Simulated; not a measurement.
# Two states of EuSnAu

```xyz
6
Lattice="-2.4011 3.8467 4.1128 4.8022 0.0000 0.0000 2.4011 3.8467 -4.1128" Properties=species:S:1:pos:R:3 pbc="T T T"
Eu    4.8022    3.8467   -2.4150
Eu    2.4011    3.8467    1.0475
Au    0.0000    1.6488    0.0200
Au    0.0000    6.0445    0.0200
Sn    2.4011    6.2497   -1.3693
Sn    2.4011    1.4437   -1.3693
```

The numbers come from plane-wave PAW DFT: PBE, with U = 4.66 eV and J = 0.81 eV on Eu f (all-electron-ortho-atomic projectors), 420 eV, 4×4×4 Γ-centred k points, fermi-dirac occupations (width 0.1288 eV). Nothing was relaxed.

State A: Eu1 up, Eu2 down (collinear spin). State B: Eu1 up, Eu2 up (collinear spin).

Question: Which state is lower, and how do they differ?

Answer: State B is lower by 2.3 meV an atom at zero smearing. So small a gap isn't resolved on this mesh where a state is a metal.

```
state  free energy (meV/atom)  largest moment in a small sphere (μB)  net moment (μB/cell)  gap on mesh (eV)  pressure (GPa)  largest force (eV/Å)
    A                     2.1                                   6.92                  0.06             metal             2.7                  0.67
    B                     0.0                                   6.93                 14.28             metal             2.6                  0.68
```

Origin: a known structure type with other elements, at an estimated volume, so it need not be a known compound. Caveats: the k mesh is coarse if the cell is a metal.

Of two timed runs behind this (inputs of 6 atoms), the shorter took 2.1 min of wall time and the longer 2.3 min, on one thread (processor not recorded). The program was a development build.
